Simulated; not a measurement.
**Calculated with an electronic-structure code: NbIr, relaxation**

The command:

```bash
dft run input.yaml --threads 2 --pin off --max-ram 3584MiB --backend cpu --events-out ev --progress --plain --runs-dir out
```

input.yaml:

```yaml
crystal:
  lattice:
    - [4.452338, 0.0, 0.0]
    - [0.0, 2.766501, 0.0]
    - [0.0, 0.0, 4.829314]
  atoms:
    - { symbol: Ir, position: [0.25, 0.5, 0.667] }
    - { symbol: Ir, position: [0.75, 0.5, 0.333] }
    - { symbol: Nb, position: [0.25, 0.0, 0.167] }
    - { symbol: Nb, position: [0.75, 0.0, 0.833] }
  symmetry: { tolerance: 0.0003 }
kpoints:
  mp_grid: { grid: [6, 9, 5], shift: [0, 0, 0] }
magnetization:
  spin_polarized: false
scf:
  occupations: { method: fermi_dirac, width: 0.0736 }
  lower_state_search: "off"
hamiltonian:
  pseudopotentials: { kind: paw }
  xc: r2scan
basis:
  ecutwfc: 500
  fft_grid_basis: typed
relax:
  max_steps: 60
output:
  forces: true
  stress: true
  eigenvalues: true
  bader: true
  populations: true
  elf: true
  write_potential: true
  volumetric_format: npy
  dos:
    e_range: [-12, 8]
    de: 0.05
    projected: { site_lists: { Ir: [Ir], Nb: [Nb] } }
checkpoint:
  read: saved_state
```

Origin of the cell: a known structure type with other elements, at an estimated volume, so it need not be a known compound.

The saved state is a converged single point of the same cell.

Output (shortened):

```
SCF iter   1: F=-33026.516062 eV  HF=-33026.509878 eV  Δρ=2.67e-3  dr2=3.57e-3  dr2_τ=6.43e-3
SCF iter   2: F=-33026.517919 eV  HF=-33026.517857 eV  Δρ=1.50e-3  dr2=9.98e-4  dr2_τ=2.11e-4
SCF iter   3: F=-33026.517844 eV  HF=-33026.518233 eV  Δρ=6.56e-4  dr2=5.56e-4  dr2_τ=9.40e-5
SCF iter   4: F=-33026.518198 eV  HF=-33026.518187 eV  Δρ=2.22e-4  dr2=1.71e-5  dr2_τ=4.96e-6
SCF iter   5: F=-33026.518205 eV  HF=-33026.518206 eV  Δρ=5.23e-5  dr2=2.89e-6  dr2_τ=5.45e-7
SCF iter   6: F=-33026.518207 eV  HF=-33026.518207 eV  Δρ=1.42e-5  dr2=1.18e-7  dr2_τ=1.20e-8
SCF iter   7: F=-33026.518207 eV  HF=-33026.518207 eV  Δρ=3.86e-6  dr2=6.91e-9  dr2_τ=9.20e-10
relax step   1: F+E_penalty+E_count = -33026.518207 eV  Δ(F+E_penalty+E_count) = +0.000e0 eV  max|allowed force component| = 9.027e-1 eV/Å  Δτ_max = 0.0000 Å  (7 SCF iters, accepted)
relax step   2: F+E_penalty+E_count = -33026.585583 eV  Δ(F+E_penalty+E_count) = -6.738e-2 eV  max|allowed force component| = 9.527e-1 eV/Å  Δτ_max = 0.1644 Å  (7 SCF iters, dr2 threshold 5.09e-5 eV, accepted)
relax step   3: F+E_penalty+E_count = -33026.673032 eV  Δ(F+E_penalty+E_count) = -8.745e-2 eV  max|allowed force component| = 9.324e-2 eV/Å  Δτ_max = 0.0821 Å  (6 SCF iters, dr2 threshold 5.67e-5 eV, accepted)
relax step   4: F+E_penalty+E_count = -33026.673555 eV  Δ(F+E_penalty+E_count) = -5.232e-4 eV  max|allowed force component| = 9.734e-3 eV/Å  Δτ_max = 0.0053 Å  (6 SCF iters, dr2 threshold 5.43e-7 eV, accepted)
relax step   5: F+E_penalty+E_count = -33026.673555 eV  Δ(F+E_penalty+E_count) = -1.329e-8 eV  max|allowed force component| = 9.696e-3 eV/Å  Δτ_max = 0.0000 Å  (2 SCF iters, accepted)
SCF 6 converged in 2 iterations: F = -33026.673555 eV  dr2 = 1.21e-8
SCF converged after 2 iterations
Free energy (F): -33026.673555 eV
Harris-Foulkes:  -33026.673555 eV  (|F-HF|=6.97e-9)
Internal energy: -33026.606234 eV  (E = F + TS)
E sigma→0 (E₀):  -33026.639894 eV
Entropy (-TS):   -0.067321 eV (-16.830 meV/atom)
Fermi energy:    23.218591 eV
--- Per-component energies (eV) ---
  E_band       = -297.140001
  E_kinetic    = 2048.385609
  E_local      = -3546.606685  (includes V_loc(G=0)·N_el)
  E_nonlocal   = 386.774918
  E_hartree    = 1294.634533
  E_xc         = -856.251147
  E_vxc        = -1149.579147  (∫ρ·V_xc dr)
  E_paw        = -24680.695469  (= ΣΔE_a)
  E_vpaw       = -697.219716  (= ΣTr[D̂ρ^β])
  E_aug_tail   = -0.000019  (compensation charges beyond the density's cutoff)
  E_vtau       = 71.835906  (kinetic-family band-sum trace: ∫τ·v_τ [+ j·A + Jᵃ·Aᵃ] dr)
  E_ewald      = -7671.829324
  E_core_change = -1.018648  (= ΣΔE_core)
  E_smearing   = -0.067321  (= −TS)
  Σ components = -33026.673555   (vs F -33026.673555, Δ=0.00e0)
--- Forces (eV/Å), atoms counted from 1 ---
  atom   1  Ir     0.000000     0.000000     0.009680
  atom   2  Ir    -0.000000     0.000000    -0.009680
  atom   3  Nb    -0.000000     0.000000    -0.004703
  atom   4  Nb     0.000000     0.000000     0.004703
  max |Σ_I F_I| component: 0.00e0 eV/Å
--- Stress (GPa, compression-positive) ---
       24.941573      -0.000000       0.000000
       -0.000000      20.707946      -0.000000
        0.000000      -0.000000      18.511453
  P = ⅓ Tr σ = 21.3870 GPa (213.870 kbar)
--- Relaxed structure (5 steps of the walk, 5 accepted, 0 SCFs on fresh bases) ---
  F+E_penalty+E_count = -33026.673555 eV   max|allowed force component| = 9.696e-3 eV/Å
  atoms:
    - { symbol: Ir, position: [0.25, 0.5, 0.683281] }
    - { symbol: Ir, position: [0.750000, 0.5, 0.316719] }
    - { symbol: Nb, position: [0.25, 0.0, 0.188620] }
    - { symbol: Nb, position: [0.750000, 0.0, 0.811380] }
--- Löwdin populations: 4 sites ---
  site symbol       q [e]
     0     Ir     16.7154
     1     Ir     16.7154
     2     Nb     13.0747
     3     Nb     13.0747
  spilling = 0.006997 (of n_electrons = 60.000000)
--- Bader charges: 4 sites ---
  site symbol  charge [e]  shift [e]
     0     Ir     -1.2328     0.0011
     1     Ir     -1.2328     0.0011
     2     Nb      1.2328     0.0011
     3     Nb      1.2328     0.0011
  estimated error of the sums over rays = 6.1e-4 e
```

Before:

Space group Pmma (No. 51); the run's cell has a = 4.452 Å, b = 2.767 Å, c = 4.829 Å, α = 90.00°, β = 90.00°, γ = 90.00°. Shortest distances: Ir–Nb 2.74 Å, Nb–Nb 2.75 Å, Ir–Ir 2.75 Å.

After:

Space group Pmma (No. 51); the run's cell has a = 4.452 Å, b = 2.767 Å, c = 4.829 Å, α = 90.00°, β = 90.00°, γ = 90.00°. Shortest distances: Ir–Nb 2.69 Å, Ir–Ir 2.77 Å, Nb–Nb 2.77 Å.

```yaml
Free_energy_lowered_by: 38.8 meV/atom
Final_pressure: 21.39 GPa
Relaxation_steps_listed: 5
```

Caveats: no moments, though an odd count or open d shells may carry them; no spin-orbit coupling, though heavy elements are present; the SCF threshold is looser than advised for a stress; the relaxation held the start's symmetry, so the end may be a saddle point.

It ran for 70 s on 2 threads of Arm Neoverse V1 (shared host), peak memory 0.63 GiB, from a saved density.
